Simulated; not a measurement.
**LaBi: a single-point run**

Wanted: a converged single-point run for LaBi, and a check of what comes out. The structure is shown as the input types it.

Computed with an electronic-structure code (density functional or hybrid calculation with the settings of its input, plane waves (as first typed), unless a step's input says otherwise).

3 further runs of the same task are left out: 1 for a known fault of the program, 2 that didn't finish.

### 1 The system as given

Symmetry: Fm-3m, No. 225, cubic system. The conventional cell has a = 6.660 Å, b = 6.660 Å, c = 6.660 Å, α = 90.00°, β = 90.00°, γ = 90.00°. La (site symmetry m-3m) has 6 Bi at 3.33 Å as nearest neighbours. Around Bi (site symmetry m-3m) lie 6 La at 3.33 Å.

Coordinates:

```xyz
2
Lattice="0.0000 3.3300 3.3300 3.3300 0.0000 3.3300 3.3300 3.3300 0.0000" Properties=species:S:1:pos:R:3 pbc="T T T"
La    0.0000    0.0000    0.0000
Bi    3.3300    3.3300    3.3300
```

### 2 Input and run

Input file input.yaml:

```yaml
crystal:
  lattice:
    - [0.0, 3.3299842651, 3.3299842651]
    - [3.3299842651, 0.0, 3.3299842651]
    - [3.3299842651, 3.3299842651, 0.0]
  atoms:
    - { symbol: La, position: [0.0, 0.0, 0.0] }
    - { symbol: Bi, position: [0.5, 0.5, 0.5] }
kpoints:
  mp_grid: { grid: [4, 4, 4] }
hamiltonian:
  xc: r2scan
scf:
  occupations: { method: fermi_dirac, width: 0.02 }
  n_extra_bands: 4
  max_iter: 91
output:
  forces: true
  stress: true
  eigenvalues: true
basis:
  ecutwfc: 120
```

Run with:

```bash
> dft run input.yaml --threads 4 --pin off --max-ram 3686MiB --backend cpu --events-out ev --progress --plain --runs-dir out
```

Q: Will this input give a usable result? If not, why, and what should change?

This run ends as converged, with warnings (cutoff below recommended). It gives a pressure of -23 GPa, which is large.

Look at the input: basis.ecutwfc is 120. The basis cutoff is far too low: the plane waves can't represent the orbitals near the cores. The potentials' recommended cutoff is 500 eV.

To check: delete basis.ecutwfc (the default then holds).

Run times: of two timed runs behind this (inputs of 2 atoms), the shorter took 2.1 s of wall time and the longer 5.3 s, on 4 threads (processor not recorded). For example: r2SCAN single point, 5.3 s. The program was a development build.
